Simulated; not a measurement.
# Two states of NiF₃

```xyz
8
Lattice="2.3532 -4.2002 0.0000 0.0000 2.7593 -3.9453 2.5719 4.2002 0.0000" Properties=species:S:1:pos:R:3 pbc="T T T"
Ni    2.3863    4.0962   -3.0103
Ni    2.5388   -1.3369   -0.9350
F     1.0119   -1.8061    0.0000
F     0.0000    1.1865   -1.6965
F     1.3413   -0.8213   -2.2488
F     1.4507    3.1857   -1.9727
F     2.4625    0.1932   -0.2762
F     3.4744    0.7601   -3.6691
```

Single point with PBE, with U_eff = 4.96 eV on Ni d, V = 1.31 eV between Ni d and F p within 2.001 Å (all-electron-ortho-atomic projectors). Cutoff 420 eV, PAW datasets, 5×5×5 Γ-centred k mesh, fermi-dirac filling (width 0.1067 eV).

State A: no moments (no spin polarisation). State B: Ni1 down, Ni2 down (collinear spin).

Task: Which state is lower, and how do they differ?

Result: State B is lower by 105.0 meV an atom at zero smearing; in free energy at this smearing B lies -101.8 meV an atom from A.

```csv
state,free energy (meV/atom),largest moment in a small sphere (μB),net moment (μB/cell),gap on mesh (eV),pressure (GPa),largest force (eV/Å)
A,101.8,0.00,0.00,metal,41.0,7.89
B,0.0,0.93,2.00,0.21,44.2,7.99
```

Origin: a known structure type with other elements, at an estimated volume, so it need not be a known compound. Caveats: another magnetic order, which this cell may not hold, can open a gap; the k mesh is coarse if the cell is a metal; atoms or cell far from equilibrium; the gap is not wide against the smearing.

Run times: of two timed runs behind this (inputs of 8 atoms), the shorter took 87 s of wall time and the longer 2.1 min, on one thread (processor not recorded). The program was a development build.
